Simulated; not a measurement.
# Structure search for SnS5

Theory: DFT PBE, scalar-relativistic, plane waves, PAW. All cells share a 420 eV cutoff and Γ-centred k meshes spaced at most about 0.3 Å⁻¹ (about 0.25 or finer for metals, 2π included). No spin polarisation.

The zero of energy is the elements' standard structures at the same level; no fitted shifts are applied. The references include grey tin.

Temperature and zero-point effects are left out. The comparison covers the computed candidates alone. No dispersion correction is applied, so the spacing and binding between layers, chains or molecules are poorly described (P-6m2, P6/mmm at 19.0 Å³/atom, P6/mmm at 33.7 Å³/atom), and this can change margins and order among such cells. Kohn–Sham gaps at this level usually fall short of measured ones. The reference form of S is held partly by dispersion forces, which this level lacks.

Invented guesses were relaxed alike, and ends that match in structure were merged. ΔE counts from the first row. Coordination counts S atoms around Sn (those within 1.25 times the shortest such distance or 1.15 times the sum of covalent radii; a plus sign parts nearer from farther groups; the shortest distance is added where it is long for a bond). The ends were matched against large subsets of the Crystallography Open Database and the Materials Project, so a missing match doesn't prove that a structure is unreported.

```json
{"#": "1", "reached from": "Mg5Ga type (P-6m2)", "type and space group": "P-6m2 (No. 187)", "atoms": "6", "Å³/atom": "24.3", "coordination": "Sn 6", "ΔE (meV/atom)": "0", "gap on mesh (eV)": "0.46", "in databases": "no match"}
{"#": "2", "reached from": "LaNi5 type (P6/mmm)", "type and space group": "P6/mmm (No. 191)", "atoms": "6", "Å³/atom": "20.4", "coordination": "Sn 18 from 3.7 Å", "ΔE (meV/atom)": "206", "gap on mesh (eV)": "0.00", "in databases": "no match"}
{"#": "3", "reached from": "random cell", "type and space group": "P6/mmm (No. 191)", "atoms": "6", "Å³/atom": "19.0", "coordination": "Sn 12+2 from 3.1 Å", "ΔE (meV/atom)": "311", "gap on mesh (eV)": "0.00", "in databases": "no match"}
{"#": "4", "reached from": "random cell", "type and space group": "P6/mmm (No. 191)", "atoms": "6", "Å³/atom": "33.7", "coordination": "Sn 6", "ΔE (meV/atom)": "640", "gap on mesh (eV)": "0.00", "in databases": "no match"}
```

The lowest: Space group P-6m2 (No. 187), hexagonal, a = 3.489 Å, c = 13.833 Å. Sn is surrounded by 6 S at 2.59 Å; S on a site of symmetry 3m has 3 Sn at 2.59 Å; S on a second site of symmetry 3m has 3 S at 2.55 Å; around S on a site of symmetry -6m2 lie 6 S at 2.55 Å. Its energy over the elements is +0.411 eV/atom. A positive value: parting into the elements would lower its energy. An observed structure of this formula, if there is one, may be missing.

Space group P-6m2 (No. 187). a = 3.489 Å, b = 3.489 Å, c = 13.833 Å, α = 90.00°, β = 90.00°, γ = 120.00°
```
atom  site  symmetry       x       y       z
  Sn    1e      -6m2  0.6667  0.3333  0.0000
   S    2g       3m.  0.0000  0.0000  0.8821
   S    2i       3m.  0.6667  0.3333  0.6125
   S    1b      -6m2  0.0000  0.0000  0.5000
```

The second: Space group P6/mmm (No. 191), hexagonal, a = 6.564 Å, c = 3.276 Å. Sn has 2 Sn at 3.28 Å and 18 S at 3.67–3.79 Å; S on a site of symmetry -6m2 is surrounded by 6 S at 2.50 Å; around S on a site of symmetry mmm lie 4 S at 2.50 Å, 6 S at 3.28 Å and 4 Sn at 3.67 Å. Counting S atoms around Sn, the first has Sn 6 and the second has Sn 18 from 3.7 Å. Cells relaxed within their symmetry can be saddle points. Some types were kept out of the candidates beforehand, so the set may lack a known form.

The lowest candidate is best read as an SnS2-like slab alternating with a three-plane sulfur slab. Its Sn–S contacts of 2.59 Å are ordinary bonds, consistent with Sn(IV) and sulfide. The sulfur slab is the weak point: six neighbours at 2.55 Å around one S are far beyond a normal S–S single bond, so the bonding there is probably delocalised and electron-rich. Sulfur strongly prefers two short, directional bonds, as in rings and chains. This probably explains why the energy lies above the elements even though SnS2 itself forms exothermically.

Loss of short Sn–S bonds plausibly raises the energy of the second and third candidates, but the fourth breaks that pattern, with six-coordinate Sn and the highest energy. Sn coordination alone therefore doesn't set the order, and the sulfur framework must matter too.

The results give no support for SnS5 as a stable compound. Nor do they rule out a molecular or polysulfide form, since six-atom cells of such high symmetry leave little room for sulfur rings or bent chains.
